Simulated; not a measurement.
Relaxed sheet of SrBrCl (a trial structure of the 1H type):

```xyz
3
Lattice="4.2396 0.0000 0.0000 -2.1198 3.6716 0.0000 0.0000 0.0000 32.0000" Properties=species:S:1:pos:R:3 pbc="T T F"
Sr    0.0000    0.0000   16.0791
Cl    0.0000    2.4477   17.6931
Br    0.0000    2.4477   14.2277
```

Computed with an electronic-structure code, DFT PBE+D3(BJ), scalar-relativistic, plane waves, PAW. Settings: cutoff 420 eV, Γ-centred mesh 6×6×1 on the computed 3-atom cell, Gaussian smearing of 0.02 eV; no spin polarisation. No periodic images along c.

Atoms relax at each strain; stress is positive in compression. Unstrained: gap 4.68 eV, thickness 3.465 Å.

Under biaxial strain:

| strain (%) | ΔE (meV/cell) | σxx (N/m) | σyy (N/m) | gap | thickness (Å) |
| --- | --- | --- | --- | --- | --- |
| -4 | 58.2 | 1.59 | 1.59 | 4.43 eV | 3.564 |
| -2 | 14.3 | 0.75 | 0.75 | 4.58 eV | 3.512 |
| +2 | 13.0 | -0.65 | -0.65 | 4.56 eV | 3.425 |
| +4 | 51.1 | -1.23 | -1.23 | 4.38 eV | 3.389 |
| +7 | ? | ? | ? | ? | ? |

(1) Fill in the missing row.

Results:

(1) ΔE (meV/cell): 150.4, σxx (N/m): -1.97, σyy (N/m): -1.97, gap: 4.10 eV, thickness (Å): 3.344.

Wall time of the runs with 3 atoms in the input, where recorded: PBE+D3(BJ) relaxation (5 runs), 14 to 19 s each; PBE+D3(BJ) cell relaxation, 34 s. They ran on one thread (processor not recorded). Each time covers all that its run computed. The program was a development build.
